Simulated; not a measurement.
Ta-181 nuclear quadrupole resonance in Ta2C under strain

Cell: an entry of the Crystallography Open Database (COD), relaxed with PBE at fixed cell and then changed (z compressed by 1 %, ions relaxed).

```
Ta C
1.0
     3.10590    0.00000    0.00000
    -1.55295    2.68979    0.00000
     0.00000    0.00000    4.89694
Ta C
2 1
Direct
  0.33333 0.66667 0.25416
  0.66667 0.33333 0.74584
  0.00000 0.00000 0.00000
```

Sites (sets of like atoms) are named by element and the number of their first atom in this list.

Level of theory: DFT, PBE, plane waves and PAW, scalar-relativistic, 420 eV cutoff, Γ-centred 17×17×10 k-points, Fermi–Dirac smearing 0.05 eV.

Ta-181: I = 7/2, Q = 3170 mb (year-2017 value). Static lattice, zero field.

Task: Predict the zero-field Ta-181 lines of each site.

Result: For I = 7/2 and η = 0 the lines are |C_Q|/14 times 1, 2 and 3; η shifts the lowest up most.

```csv
site,atoms,V_zz (10²¹ V/m²),C_Q (MHz),η,line frequencies (MHz)
Ta,"1, 2",-9.77,-749,0.00,"53.5, 107.0, 160.6"
```

An axis of threefold or higher order runs through Ta, so V_zz lies along it and η is zero.

The run finds no gap above 0.1 eV (a metal, or nearly one), so the gradients can move by 10 % or more with the k-mesh. Without spin–orbit coupling the gradients at and beside Ta can be off by some per cent, at some sites by more. With these PAW files V_zz is typically within 2 to 3 % of all-electron values, but misses above 10 % occur on Ta. At this changed cell the PBE pressure is 6 GPa.

The run behind this (3 atoms in its input) took 38 s (wall time) on one thread of Intel Xeon Platinum 8259CL (Skylake/Cascade Lake), with a peak memory of 0.62 GiB. Command: `dft run input.yaml --threads 1 --pin off --max-ram 3072MiB --backend cpu --events-out ev --progress --plain --runs-dir out`. The host was shared, and the program was a development build.
